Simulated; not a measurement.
These are results of DFT PBE, scalar-relativistic, plane waves, PAW, not measurements. Each cell gets a short relaxation within its symmetry: 420 eV, a coarse mesh through Γ, smearing of 0.2 eV, at most 16 steps to 0.08 eV/Å and 0.8 GPa. No spin polarisation. Energies are free energies per atom, good to about 0.1 eV/atom between metallic cells, end volumes are rough, and groups of ends are read at 0.1 Å.

Two trial cells of Mo₃Os, not yet relaxed:

A.

```cif
data_structure
_symmetry_space_group_name_H-M 'Fm-3m'
_symmetry_Int_Tables_number 225
_cell_length_a 7.1349
_cell_length_b 7.1349
_cell_length_c 7.1349
_cell_angle_alpha 90.000
_cell_angle_beta 90.000
_cell_angle_gamma 90.000
_cell_volume 363.22
loop_
_atom_site_label
_atom_site_type_symbol
_atom_site_symmetry_multiplicity
_atom_site_Wyckoff_symbol
_atom_site_fract_x
_atom_site_fract_y
_atom_site_fract_z
_atom_site_occupancy
Mo1 Mo 8 c 0.25000 0.75000 0.75000 1
Mo2 Mo 4 b 0.50000 0.00000 0.00000 1
Os1 Os 4 a 0.00000 0.00000 0.00000 1
```

B.

```cif
data_structure
_symmetry_space_group_name_H-M 'R-3m:H'
_symmetry_Int_Tables_number 166
_cell_length_a 4.0711
_cell_length_b 4.0711
_cell_length_c 15.0111
_cell_angle_alpha 90.000
_cell_angle_beta 90.000
_cell_angle_gamma 120.000
_cell_volume 215.46
loop_
_atom_site_label
_atom_site_type_symbol
_atom_site_symmetry_multiplicity
_atom_site_Wyckoff_symbol
_atom_site_fract_x
_atom_site_fract_y
_atom_site_fract_z
_atom_site_occupancy
Mo1 Mo 3 b 0.33333 0.66667 0.16667 1
Mo2 Mo 6 c 0.00000 0.00000 0.24011 1
Os1 Os 3 a 0.00000 0.00000 0.00000 1
```

Question: Compare their energies before and after the relaxation.

Answer: As given, B is lower by 0.68 eV/atom. Relaxed, both fall into the same structure. A goes from Fm-3m at 22.7 Å³/atom to Fm-3m at 15.5 Å³/atom and gains 1.47 eV/atom. B goes from R-3m at 18.0 Å³/atom to Fm-3m at 15.5 Å³/atom and gains 0.78 eV/atom. The closest pair in A goes from Mo–Os and Mo–Mo at 3.09 Å to Mo–Os and Mo–Mo at 2.72 Å. The closest pair in B goes from Mo–Mo at 2.60 Å to Mo–Os and Mo–Mo at 2.72 Å. At the end, in A: Mo on a site of symmetry -43m is surrounded by 4 Mo at 2.72 Å, 4 Os at 2.72 Å and 6 Mo at 3.14 Å; Mo on a site of symmetry m-3m is surrounded by 8 Mo at 2.72 Å and 6 Os at 3.14 Å; Os is surrounded by 8 Mo at 2.72 Å and 6 Mo at 3.14 Å. The lowest end among all the guesses of this search lies 0.23 eV/atom under the better of the two.

Spin–orbit coupling, which can matter for Os, is left out.

Cost: of two of the runs behind this (PBE cell relaxation; inputs of 4 atoms), the shorter needed 10 s of wall time and the longer 39 s, on one thread of Intel Xeon Platinum 8259CL (Skylake/Cascade Lake). Launch command: `dft run input.yaml --threads 1 --pin off --max-ram 2560MiB --backend cpu --events-out ev --progress --plain --runs-dir out`. The hosts were shared with other jobs. The program was a development build.
